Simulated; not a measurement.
AlIn5N6: balancing the decomposition

Computed with an electronic-structure code, DFT PBE, scalar-relativistic, plane waves, PAW. Settings: cutoff 420 eV, Γ-centred meshes spaced at most about 0.3 Å⁻¹, and about 0.25 Å⁻¹ or finer for metals (2π included), Gaussian smearing. No spin polarisation.

The zero of energy is the elements' standard structures at the same level (N₂ as a molecule); no fitted shifts are applied.

These are static total energies at zero pressure.

A trial structure of AlIn5N6 (reached from: Al and In ordered on zinc blende sites; relaxed: space group Pm (No. 6), a = 6.056 Å, b = 3.484 Å, c = 8.566 Å, β = 90.0°) has a formation energy of -0.074 eV/atom. At its composition the lowest mixture among the elements and 5 reference phases computed alike (others may be missing) consists of these:

```tsv
phase	source	ΔE_f (eV/atom)
In (solid)	element	-0.002
N2 (gas)	element	0.000
AlN (P6_3mc)	COD	-1.368
```

The lowest database cell of In (-0.002) lies slightly below the reference, hence the non-zero entry.

Problem. Write the balanced decomposition and find its energy per atom, per formula unit and per mole of formula units.

Solution. Balancing Al, In and N gives 2 AlIn5N6 → 10 In + 5 N2 + 2 AlN. The left side holds 24 atoms, and the products take 10/24 (In), 10/24 (N2) and 4/24 (AlN) of them. The mixture therefore lies at 10/24 × (-0.002) + 10/24 × (0.000) + 4/24 × (-1.368) = -0.229 eV/atom. The reaction energy is -0.229 − (-0.074) = -0.155 eV/atom. Times 12 atoms that is -1.860 eV per AlIn5N6, and times 96.485 it is -179 kJ per mole of AlIn5N6. Decomposition is downhill, so the trial structure is unstable against this mixture. Entropy of the gas would favour the products further at finite temperature.
